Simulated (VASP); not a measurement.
# A VASP 6.6.1 single-point calculation on BaO

INCAR

```
LREAL = .FALSE.
ENCUT = 520
ISIF = 2
PREC = Accurate
ISMEAR = -1
NBANDS = 15
IBRION = -1
LCHARG = .FALSE.
GGA = PE
LWAVE = .FALSE.
NSW = 0
NELECT = 13
NELM = 84
LASPH = .TRUE.
EDIFF = 1E-7
SIGMA = 0.02
```

KPOINTS

```
KPOINTS created by Atomic Simulation Environment
0
Gamma
8 8 8
0 0 0
```

POSCAR

```
Ba O
 1.0000000000000000
     0.0344438548000000    2.7786671095000002    2.7786671095000002
     2.7786671095000002    0.0344438548000000    2.7786671095000002
     2.7786671095000002    2.7786671095000002    0.0344438548000000
 Ba  O
   1   1
Cartesian
  0.0000000000000000  0.0000000000000000  0.0000000000000000
  2.7958890368999989  2.7958890368999989  2.7958890368999989
```

The recommended PBE PAW datasets give the neutral cell 16 valence electrons.

Command

```
mpirun -np 1 vasp_std
```

OSZICAR

```
N       E                     dE             d eps       ncg     rms          rms(c)
DAV:   1     0.580554637481E+02    0.58055E+02   -0.60056E+03  1950   0.745E+02
DAV:   2    -0.596356571989E+01   -0.64019E+02   -0.59967E+02  2775   0.162E+02
DAV:   3    -0.903649330949E+01   -0.30729E+01   -0.30147E+01  2449   0.334E+01
DAV:   4    -0.907504976074E+01   -0.38556E-01   -0.38548E-01  2387   0.388E+00
DAV:   5    -0.907578662009E+01   -0.73686E-03   -0.73685E-03  2385   0.449E-01    0.974E+00
DAV:   6    -0.872648009631E+01    0.34931E+00   -0.91574E+00  2132   0.158E+01    0.259E+00
DAV:   7    -0.868666864759E+01    0.39811E-01   -0.12117E+00  2260   0.439E+00    0.119E+00
DAV:   8    -0.867843403579E+01    0.82346E-02   -0.10445E-01  2258   0.141E+00    0.615E-01
DAV:   9    -0.867770607656E+01    0.72796E-03   -0.10528E-02  2133   0.874E-01    0.664E-02
DAV:  10    -0.867787729906E+01   -0.17122E-03   -0.59836E-04  2496   0.139E-01    0.364E-02
DAV:  11    -0.867795073826E+01   -0.73439E-04   -0.15782E-04  2174   0.751E-02    0.129E-02
DAV:  12    -0.867795015186E+01    0.58641E-06   -0.86483E-06  2497   0.202E-02    0.290E-03
DAV:  13    -0.867794930317E+01    0.84869E-06   -0.22115E-06  2419   0.105E-02    0.211E-03
DAV:  14    -0.867795001751E+01   -0.71434E-06   -0.10563E-07  1787   0.232E-03    0.275E-04
DAV:  15    -0.867795005042E+01   -0.32908E-07   -0.78347E-09  1115   0.641E-04
   1 F= -.86779501E+01 E0= -.86746700E+01  d E =-.656000E-02
```

From OUTCAR

```
k-points           NKPTS =     65   k-points in BZ     NKDIM =     65   number of bands    NBANDS=     15

   NELECT =      13.0000    total number of electrons

   dimension x,y,z NGX =    30 NGY =   30 NGZ =   30
   dimension x,y,z NGXF=    60 NGYF=   60 NGZF=   60

  energy-cutoff  :      520.00
  volume of cell :       42.11
      direct lattice vectors                 reciprocal lattice vectors
     0.034443855  2.778667110  2.778667110    -0.183323228  0.181078611  0.181078611
     2.778667110  0.034443855  2.778667110     0.181078611 -0.183323228  0.181078611
     2.778667110  2.778667110  0.034443855     0.181078611  0.181078611 -0.183323228

 k-points in reciprocal lattice and weights: KPOINTS created by Atomic Simulation Env
   0.00000000  0.00000000  0.00000000       0.002
   0.12500000  0.00000000  0.00000000       0.012
   0.25000000  0.00000000  0.00000000       0.012
   0.37500000  0.00000000  0.00000000       0.012
   0.50000000  0.00000000  0.00000000       0.006
   0.12500000  0.12500000  0.00000000       0.012
   0.25000000  0.12500000 -0.00000000       0.023
   0.37500000  0.12500000 -0.00000000       0.023
   ...

 E-fermi :  -4.6286

 k-point     1 :       0.0000    0.0000    0.0000
  band No.  band energies     occupation
      1     -23.0998      2.00000
      2     -19.6577      2.00000
      3      -7.7174      2.00000
      4      -7.6370      2.00000
      5      -7.6370      2.00000
      6      -4.4920      0.00216
      7      -4.4920      0.00216
      8      -4.4692      0.00069
      9       7.3562      0.00000
     10       8.2697      0.00000
     11       8.4810      0.00000
     12       8.4810      0.00000
     13       9.9553      0.00000
     14       9.9553      0.00000
     15      15.1396      0.00000

 k-point     2 :       0.1250    0.0000    0.0000
  band No.  band energies     occupation
      1     -23.0400      2.00000
      2     -19.7190      2.00000
      3      -7.7237      2.00000
      4      -7.6766      2.00000
      5      -7.6200      2.00000
      6      -4.6047      0.46532
      7      -4.5918      0.27388
      8      -4.5758      0.13327
      9       7.7120      0.00000
     10       8.3905      0.00000
     11       8.5528      0.00000
     12       8.7435      0.00000
     13      10.1471      0.00000
     14      10.1500      0.00000
     15      15.9768      0.00000

 k-point     3 :       0.2500    0.0000    0.0000
  band No.  band energies     occupation
      1     -22.8847      2.00000
      2     -19.8783      2.00000
      3      -7.8874      2.00000
      4      -7.6220      2.00000
      5      -7.5733      2.00000
      6      -4.8453      1.99996
      7      -4.8321      1.99992
      8      -4.8313      1.99992
      9       7.6395      0.00000
     10       9.0906      0.00000
     11       9.3177      0.00000
     12       9.5290      0.00000
     13      10.7965      0.00000
     14      10.8288      0.00000
     15      17.6018      0.00000

 ...

  Total      -18.7218923    -18.7218923    -18.7218923     -0.0590446     -0.0590446     -0.0590446
  in kB     -712.3140616   -712.3140616   -712.3140616     -2.2464758     -2.2464758     -2.2464758
  external PRESSURE =    -712.3140616 kB  Pullay stress =       0.0000000 kB

 POSITION                                       TOTAL-FORCE (eV/Angst)
 -----------------------------------------------------------------------------------
      0.00000      0.00000      0.00000         0.000000      0.000000      0.000000
      2.79589      2.79589      2.79589        -0.000000     -0.000000     -0.000000
 -----------------------------------------------------------------------------------
    total drift:                                0.000000      0.000000      0.000000

  FREE ENERGIE OF THE ION-ELECTRON SYSTEM (eV)
  ---------------------------------------------------
  free  energy   TOTEN  =        -8.6779500504 eV

  energy  without entropy=       -8.6713900477  energy(sigma->0) =       -8.67467005
```

It converged. Results: pressure -71.2 GPa.

These settings aren't sound, so the numbers aren't properties of the crystal.

The fault: wrong number of electrons.

On sound settings PBE gives a gap of 1.94 eV on its mesh and a pressure of 3.8 GPa for the intended cell.

The run took about 33 s on one core of a shared host (Intel Xeon Platinum 8488C) and held 0.19 GiB at most.
